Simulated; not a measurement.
## O started at a second open point in wurtzite ZnO, 97 atoms, charge 0

All numbers come from an electronic-structure code (PAW, plane waves, no spin–orbit coupling) at the single k point (¼, ¼, ¼) without its symmetry partners. The atoms were relaxed with PBEsol in a fixed cell; other functionals are single points on those atoms unless said otherwise. The valence top and gap of the host come from its small cell on a dense mesh, with the band extrema sought between the mesh points, lined up by the mean potential, PBEsol gap 0.70 eV, HSE06 gap 2.53 eV.

Relaxed structure:

```yaml
crystal:
  lattice:
    - [9.68977, 0.00000, 0.00000]
    - [0.00000, 11.18878, 0.00000]
    - [0.00000, 0.00000, 10.42904]
  atoms:
    - { symbol: Zn, position: [0.16605, 0.08365, 0.24968] }
    - { symbol: Zn, position: [0.16231, 0.08088, 0.74983] }
    - { symbol: Zn, position: [0.00085, 0.33419, 0.25219] }
    - { symbol: Zn, position: [0.00085, 0.33618, 0.74854] }
    - { symbol: Zn, position: [0.50080, 0.08272, 0.25106] }
    - { symbol: Zn, position: [0.50079, 0.08692, 0.74718] }
    - { symbol: Zn, position: [0.33434, 0.33355, 0.24084] }
    - { symbol: Zn, position: [0.31236, 0.31972, 0.76001] }
    - { symbol: Zn, position: [0.16769, 0.58523, 0.24963] }
    - { symbol: Zn, position: [0.17010, 0.58446, 0.74699] }
    - { symbol: Zn, position: [0.00082, 0.83316, 0.24861] }
    - { symbol: Zn, position: [0.00074, 0.82965, 0.74841] }
    - { symbol: Zn, position: [0.83560, 0.08367, 0.24969] }
    - { symbol: Zn, position: [0.83925, 0.08103, 0.74984] }
    - { symbol: Zn, position: [0.66727, 0.33356, 0.24094] }
    - { symbol: Zn, position: [0.68933, 0.31973, 0.76024] }
    - { symbol: Zn, position: [0.50086, 0.58599, 0.23760] }
    - { symbol: Zn, position: [0.50093, 0.61255, 0.75170] }
    - { symbol: Zn, position: [0.33400, 0.83471, 0.24825] }
    - { symbol: Zn, position: [0.33162, 0.84229, 0.74877] }
    - { symbol: Zn, position: [0.83400, 0.58522, 0.24969] }
    - { symbol: Zn, position: [0.83156, 0.58447, 0.74704] }
    - { symbol: Zn, position: [0.66765, 0.83471, 0.24825] }
    - { symbol: Zn, position: [0.67004, 0.84244, 0.74882] }
    - { symbol: Zn, position: [0.00061, 0.16821, 0.49950] }
    - { symbol: Zn, position: [0.00068, 0.16854, 0.99961] }
    - { symbol: Zn, position: [0.33308, 0.16761, 0.49746] }
    - { symbol: Zn, position: [0.33311, 0.16231, 0.00194] }
    - { symbol: Zn, position: [0.17005, 0.41739, 0.49739] }
    - { symbol: Zn, position: [0.16407, 0.41931, 0.00232] }
    - { symbol: Zn, position: [0.00063, 0.66643, 0.49871] }
    - { symbol: Zn, position: [0.00068, 0.66622, 0.99822] }
    - { symbol: Zn, position: [0.66815, 0.16766, 0.49745] }
    - { symbol: Zn, position: [0.66827, 0.16225, 0.00204] }
    - { symbol: Zn, position: [0.50050, 0.42078, 0.47030] }
    - { symbol: Zn, position: [0.50074, 0.41551, 0.98513] }
    - { symbol: Zn, position: [0.33515, 0.66887, 0.49705] }
    - { symbol: Zn, position: [0.33209, 0.66890, 0.99671] }
    - { symbol: Zn, position: [0.16632, 0.91737, 0.49759] }
    - { symbol: Zn, position: [0.16574, 0.91645, 0.99970] }
    - { symbol: Zn, position: [0.83115, 0.41739, 0.49750] }
    - { symbol: Zn, position: [0.83734, 0.41933, 0.00242] }
    - { symbol: Zn, position: [0.66612, 0.66886, 0.49714] }
    - { symbol: Zn, position: [0.66924, 0.66892, 0.99673] }
    - { symbol: Zn, position: [0.50065, 0.91772, 0.49858] }
    - { symbol: Zn, position: [0.50064, 0.91778, 0.99846] }
    - { symbol: Zn, position: [0.83492, 0.91739, 0.49758] }
    - { symbol: Zn, position: [0.83560, 0.91644, 0.99971] }
    - { symbol: O, position: [0.00084, 0.16860, 0.18866] }
    - { symbol: O, position: [0.00082, 0.16980, 0.68873] }
    - { symbol: O, position: [0.33410, 0.16462, 0.19012] }
    - { symbol: O, position: [0.32889, 0.16034, 0.68650] }
    - { symbol: O, position: [0.16572, 0.41867, 0.19052] }
    - { symbol: O, position: [0.16813, 0.41743, 0.68731] }
    - { symbol: O, position: [0.00084, 0.66705, 0.18741] }
    - { symbol: O, position: [0.00085, 0.66417, 0.68758] }
    - { symbol: O, position: [0.66754, 0.16461, 0.19019] }
    - { symbol: O, position: [0.67267, 0.16043, 0.68648] }
    - { symbol: O, position: [0.50085, 0.41801, 0.18080] }
    - { symbol: O, position: [0.50084, 0.37447, 0.74268] }
    - { symbol: O, position: [0.33177, 0.66913, 0.18498] }
    - { symbol: O, position: [0.32802, 0.67779, 0.68602] }
    - { symbol: O, position: [0.16664, 0.91744, 0.18838] }
    - { symbol: O, position: [0.16274, 0.91724, 0.68651] }
    - { symbol: O, position: [0.83598, 0.41865, 0.19063] }
    - { symbol: O, position: [0.83356, 0.41741, 0.68744] }
    - { symbol: O, position: [0.66996, 0.66913, 0.18500] }
    - { symbol: O, position: [0.67377, 0.67798, 0.68608] }
    - { symbol: O, position: [0.50084, 0.91720, 0.18744] }
    - { symbol: O, position: [0.50080, 0.91967, 0.68778] }
    - { symbol: O, position: [0.83504, 0.91745, 0.18838] }
    - { symbol: O, position: [0.83889, 0.91741, 0.68650] }
    - { symbol: O, position: [0.16587, 0.08418, 0.43830] }
    - { symbol: O, position: [0.16545, 0.08267, 0.93876] }
    - { symbol: O, position: [0.00057, 0.33520, 0.44093] }
    - { symbol: O, position: [0.00070, 0.33446, 0.93755] }
    - { symbol: O, position: [0.50062, 0.08472, 0.43963] }
    - { symbol: O, position: [0.50068, 0.08434, 0.93690] }
    - { symbol: O, position: [0.33263, 0.33227, 0.43172] }
    - { symbol: O, position: [0.32682, 0.32983, 0.94824] }
    - { symbol: O, position: [0.16829, 0.58433, 0.43861] }
    - { symbol: O, position: [0.16734, 0.58367, 0.93642] }
    - { symbol: O, position: [0.00061, 0.83270, 0.43746] }
    - { symbol: O, position: [0.00066, 0.83244, 0.93767] }
    - { symbol: O, position: [0.83534, 0.08420, 0.43830] }
    - { symbol: O, position: [0.83590, 0.08266, 0.93876] }
    - { symbol: O, position: [0.66853, 0.33234, 0.43182] }
    - { symbol: O, position: [0.67464, 0.32977, 0.94839] }
    - { symbol: O, position: [0.50063, 0.59219, 0.42598] }
    - { symbol: O, position: [0.50067, 0.58698, 0.93627] }
    - { symbol: O, position: [0.33366, 0.83621, 0.43696] }
    - { symbol: O, position: [0.33350, 0.83591, 0.93773] }
    - { symbol: O, position: [0.83294, 0.58432, 0.43867] }
    - { symbol: O, position: [0.83400, 0.58369, 0.93647] }
    - { symbol: O, position: [0.66758, 0.83619, 0.43696] }
    - { symbol: O, position: [0.66779, 0.83595, 0.93776] }
    - { symbol: O, position: [0.50142, 0.47004, 0.64754] }
```

Chemical potentials μ are those of reference phases of the elements at zero temperature by the same functional (the usual solids, diamond for C, grey Sn, and the molecules H2, N2, O2, F2, Cl2, Br2 and S8).

| functional | E(defect) − E(host) − Σ nμ + q·E_VBM (eV) | monopole (eV) | alignment (eV) | formation energy at E_F = VBM (eV) | moment (μB) | wall time, shared host |
| --- | --- | --- | --- | --- | --- | --- |
| PBEsol | 1.67 | 0.00 | 0.00 | 1.67 | 0 (no spin) | 20 s on NVIDIA GB200 (relaxation) |
| HSE06 | 2.03 | 0.00 | 0.00 | 2.03 | 0 (no spin) | 38 s on NVIDIA GB200 |

HSE06 one-electron levels near the gap (the ten most localised at most), from the host's valence top:

| level (eV) | spin | filling | atoms sharing it | element of the atom with most weight |
| --- | --- | --- | --- | --- |
| -0.16 | both | 2.00 | 74.6 | spread |
| -0.08 | both | 2.00 | 76.0 | spread |
| 0.10 | both | 2.00 | 5.5 | O |
| 0.13 | both | 2.00 | 5.2 | O |

All elements are taken at their own reference at once; growth conditions shift these energies, within the limits that competing phases set.

One k point and a cell of this size can leave errors of several tenths of an eV in such numbers.

The added oxygen hasn't stayed an isolated interstitial: it has paired with a lattice oxygen at a distance typical of a peroxide single bond, forming a split interstitial. The reason is electron count. A neutral oxygen atom lacks the two electrons it would need to become oxide, and the filled valence shell of ZnO gives them up only at the cost of holes. Sharing an O–O bond turns the atom and one oxide ion into a peroxide ion, with its π* orbitals filled and σ* empty.

The two occupied, oxygen-localised levels just above the valence top fit this π* pair, though they lie too close to the edge to establish deep donor behaviour. No empty σ* level appears in the gap, which suggests that O–O bonding pushes it into the conduction band. Both functionals make incorporation from molecular oxygen endothermic, at 1.67 and 2.03 eV; the difference may partly reflect how each describes the O₂ reference. Whether electron-rich ZnO would break the peroxide bond and favour a separate, acceptor-like interstitial remains open without the negative charge states.
